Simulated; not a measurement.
The elements of this relaxed trial crystal are hidden behind letters.

```
lattice vectors (Å)
   3.2824   -4.7346    0.0000
   3.2824    4.7346    0.0000
   0.0000    0.0000    3.8930
fractional positions
X 0.7172 0.7172 0.5000
X 0.2828 0.2828 0.5000
X 0.7175 0.2825 0.0000
X 0.2825 0.7175 0.0000
Z 0.0000 0.0000 0.0000
```

The calculation used DFT PBE, scalar-relativistic, plane waves, PAW. Cutoff 420 eV, Γ-centred 6×6×8 mesh (5-atom cell), Gaussian smearing of 0.10 eV, no spin polarisation.

* Space group: Cmmm (No. 65)
* Conventional cell: a = 6.565 Å, b = 9.469 Å, c = 3.893 Å
* Volume per atom: 24.20 Å³
* Density: 6.60 g/cm³
* Energy over the elements: +0.11 eV/atom
* Gap on the 6×6×8 mesh of the 5-atom cell: 0 eV (a metal)

Energies are uncorrected and count from the elements' standard states at the same level.

**Question.** X is a d-block element of period 5 and Z is a p-block element of period 3. Which elements are they?

**Answer.** X = Cd, Z = P, so the formula is Cd4P. Density times volume gives a mean mass of 6.60 × 24.20/1.6605 = 96.2 u per atom, and this set has 96.1 u. Around Cd on a site of symmetry 2mm lie 2 P at 2.69 Å, 1 Cd at 2.85 Å and 4 Cd at 3.17 Å; around Cd on a site of symmetry m2m lie 1 P at 2.68 Å and 6 Cd at 3.17–3.34 Å; around P lie 6 Cd at 2.68–2.69 Å. Other sets within the hints have nearly the same mass, so mass alone doesn't settle it; this one was computed.

The cell is a metal run without spin; a magnetic state may lie lower. A later test with randomly moved atoms led to a structure 53 meV/atom lower, so this end is a saddle point or a shallow minimum. Another cell of the same search, in P-1, lies 53 meV/atom lower, so this cell isn't the stable form at this level.

Timing: 3 of the runs behind this (PBE cell relaxation; inputs of 5 to 10 atoms) took 20 s to 12 min of wall time each, on one thread of Intel Xeon Platinum 8375C (Ice Lake). Launch command: `dft run input.yaml --threads 1 --pin off --max-ram 2560MiB --backend cpu --events-out ev --progress --plain --runs-dir out`. The hosts were shared, so the times are rough. The program was a development build.
